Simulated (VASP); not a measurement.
A run of VASP 6.6.1 is set up as follows.

INCAR

```
ALGO = Normal
EDIFF = 1E-7
ENCUT = 520
GGA = PS
ISIF = 2
ISMEAR = 0
LASPH = T
LCHARG = F
LREAL = F
LWAVE = F
NELM = 100
PREC = Accurate
SIGMA = 0.02
```

Contents of KPOINTS:

```
k-points
0
Gamma
  3 3 3
```

POSCAR

```
Ga2AsN                                  
1.0
   -0.0000000000     -2.5501723307     -2.5501723307
   -2.5501723307     -0.0000000000     -2.5501723307
    2.6152452733      2.6152452733     -5.1654176040
  Ga              N               As            
     2     1     1
Direct
     0.5149029953937683    0.5149029953937683    0.4552910138186942
     0.9822928622841379    0.9822928622841379    0.0531214131475856
     0.8750482375695208    0.8750482375695208    0.3748552872914378
     0.3777559047525725    0.3777559047525725    0.8667322857422824
```

KPOINTS_OPT

```
path GLB1,BZGX,QFP1Z,LP
10
line-mode
reciprocal
 0.0000000000  0.0000000000  0.0000000000  G
 0.0000000000 -0.5000000000  0.0000000000  L

 0.0000000000 -0.5000000000  0.0000000000  L
 0.3750000000 -0.3125000000  0.1875000000  B1

 0.3125000000 -0.3125000000  0.5000000000  B
 0.0000000000  0.0000000000  0.5000000000  Z

 0.0000000000  0.0000000000  0.5000000000  Z
 0.0000000000  0.0000000000  0.0000000000  G

 0.0000000000  0.0000000000  0.0000000000  G
 0.3437500000 -0.3437500000  0.0000000000  X

 0.3437500000 -0.3125000000  0.3437500000  Q
 0.5000000000  0.0000000000  0.5000000000  F

 0.5000000000  0.0000000000  0.5000000000  F
 0.4687500000  0.0000000000  0.6562500000  P1

 0.4687500000  0.0000000000  0.6562500000  P1
 0.0000000000  0.0000000000  0.5000000000  Z

 0.0000000000 -0.5000000000  0.0000000000  L
 0.0000000000 -0.4687500000  0.3437500000  P
```

Potentials or basis: VASP PAW PBE potentials, release 64 (Ga_d, N, As).

Run with:

```sh
$ cat potpaw_PBE.64/Ga_d/POTCAR potpaw_PBE.64/N/POTCAR potpaw_PBE.64/As/POTCAR > POTCAR
$ mpirun -np 1 vasp_std > vasp.out
```

(1) Predict the band gap along the path.

(2) What does it give for the pressure?

(3) Estimate the largest force.

Results:

(1) none (metal or under the smearing width).

(2) 0.1 GPa.

(3) 0.004 eV/Å.

Caveat: the k mesh is coarse (spacing up to 0.68 Å⁻¹), so the values aren't converged; the PAW data sets were made with another functional, which shifts forces and pressure a little.

Cost: the PBEsol band structure behind this (4 atoms in its input) took 73 s on one MPI rank of Intel Xeon Platinum 8488C (Sapphire Rapids). The host was shared, so the time is rough.
